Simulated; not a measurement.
A free-standing honeycomb monolayer of AlN, relaxed with r2SCAN: 8 runs, each a construction of maximally localised Wannier functions. In-plane lattice: a = 3.104 Å, b = 3.104 Å, γ = 120.0°; thickness between the outer nuclei 0.00 Å. Al is surrounded by 3 N at 1.79 Å; N is surrounded by 3 Al at 1.79 Å. Values at 0 K without nuclear motion; no magnetic order is allowed, and the phase may be a hypothetical one.

```yaml
crystal:
  lattice:
    - [3.10424, 0.00000, 0.00000]
    - [-1.55212, 2.68835, 0.00000]
    - [0.00000, 0.00000, 24.60000]
  atoms:
    - { symbol: Al, position: [0.33333, 0.66667, 0.33333] }
    - { symbol: N, position: [0.66667, 0.33333, 0.33333] }
```
Two periodic directions, a and b.

Windows count from the top of the filled bands; a dash means that no such window was set (without an outer window there is no disentanglement). Rows marked drawn have settings drawn at random (some not listed).

| functional | SCF mesh | trial orbitals | functions | mesh | window (eV) | frozen (eV) | settings | Ω total (Å²) | Ω invariant (Å²) | largest spread (Å²) | least projectability | interpolation miss of the model's filled bands (eV, to the nearest computed level) |
| --- | --- | --- | --- | --- | --- | --- | --- | --- | --- | --- | --- | --- |
| PBE | 9×9×1 | N s, N p | 4 | 6×6×1 | – | – | chosen | 3.86 | 3.21 | 1.23 | 0.89 | 0.015 |
| PBE | 9×9×1 | N s, N p | 4 | 12×12×1 | – | – | chosen | 3.97 | 3.32 | 1.26 | 0.89 | 0.000 |
| PBE | 9×9×1 | N p | 3 | 6×6×1 | – | – | chosen | 3.89 | 3.86 | 1.47 | 0.88 | 0.014 |
| r2SCAN | 9×9×1 | N s, N p | 4 | 6×6×1 | – | – | chosen | 3.78 | 3.13 | 1.19 | 0.90 | 0.013 |
| r2SCAN | 9×9×1 | N p | 3 | 6×6×1 | – | – | chosen | 3.79 | 3.77 | 1.44 | 0.89 | 0.012 |
| PBE+SOC | 9×9×1 | N s, N p | 8 | 6×6×1 | – | – | chosen | 7.72 | 6.42 | 1.23 | 0.89 | – |
| PBE+SOC | 9×9×1 | N p | 6 | 6×6×1 | – | – | chosen | 7.78 | 7.72 | 1.47 | 0.88 | – |
| PBE | 9×9×1 | N s, N p (plain search) | 4 | 6×6×1 | – | – | drawn | 4.10 | 3.21 | 1.47 | 0.89 | 0.015 |

For N s, N p with PBE the spread goes 3.86 Å² (6×6×1), 3.97 Å² (12×12×1): finite differences on a coarse mesh understate it.

Only the levels marked +SOC include spin-orbit coupling.

Run times: 8 timed runs behind this (inputs of 2 atoms) took 2.4 to 4 s of wall time each (median 3.3 s), on one NVIDIA H100 GPU, with 2 threads of AMD EPYC 7R13 (Zen 3). The hosts were shared, and the program was a development build.
